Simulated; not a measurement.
All numbers below come from an electronic-structure code, DFT PBE, scalar-relativistic, plane waves, PAW. All cells share a 420 eV cutoff and Γ-centred k meshes spaced at most about 0.3 Å⁻¹ (about 0.25 or finer for metals, 2π included). No spin polarisation.

Temperature and zero-point effects are left out.

Two relaxed structures of InGaTe₃:

A.

Space group R-3m:H (No. 166). a = 6.705 Å, b = 6.705 Å, c = 14.625 Å, α = 90.00°, β = 90.00°, γ = 120.00°
```json
{"atom": "In", "site": "3b", "symmetry": "-3m", "x": "0.3333", "y": "0.6667", "z": "0.1667"}
{"atom": "Ga", "site": "3a", "symmetry": "-3m", "x": "0.0000", "y": "0.0000", "z": "0.0000"}
{"atom": "Te", "site": "9e", "symmetry": ".2/m", "x": "0.1667", "y": "0.3333", "z": "0.3333"}
```

B.

Space group Pm-3m (No. 221). a = 5.470 Å, b = 5.470 Å, c = 5.470 Å, α = 90.00°, β = 90.00°, γ = 90.00°
| atom | site | symmetry | x | y | z |
| --- | --- | --- | --- | --- | --- |
| In | 1b | m-3m | 0.5000 | 0.5000 | 0.5000 |
| Ga | 1a | m-3m | 0.0000 | 0.0000 | 0.0000 |
| Te | 3d | 4/mm.m | 0.5000 | 0.0000 | 0.0000 |

Question: Which is lower in energy, and by how much?

Answer: A is lower, by 22 meV/atom. A has space group R-3m (No. 166), 38.0 Å³/atom and no gap on its mesh; B has the cubic perovskite type, space group Pm-3m (No. 221), 32.7 Å³/atom and no gap. Counting Te atoms around Ga and In (those within 1.25 times the shortest such distance or 1.15 times the sum of covalent radii; the shortest distance is added where it is long for a bond), A has In 6, Ga 6 from 3.4 Å and B has In 12 from 3.9 Å, Ga 6. The lower one is the more open, so pressure narrows the difference. Even the lower one lies +0.12 eV/atom against the reference forms of the elements (uncorrected), so neither is stable at this level. In A, In is surrounded by 6 Te at 3.11 Å; around Ga lie 6 Te at 3.35 Å; around Te lie 2 In at 3.11 Å, 4 Te at 3.35 Å and 2 Ga at 3.35 Å. In B, around In lie 12 Te at 3.87 Å; Ga is surrounded by 6 Te at 2.74 Å; around Te lie 2 Ga at 2.74 Å, 4 In at 3.87 Å and 8 Te at 3.87 Å. Both come from invented guesses.

The k mesh leaves some 4 meV/atom of noise in the energy of each metallic cell. These runs have no spin–orbit coupling, which can matter for Te. Cells relaxed within their symmetry can be saddle points.
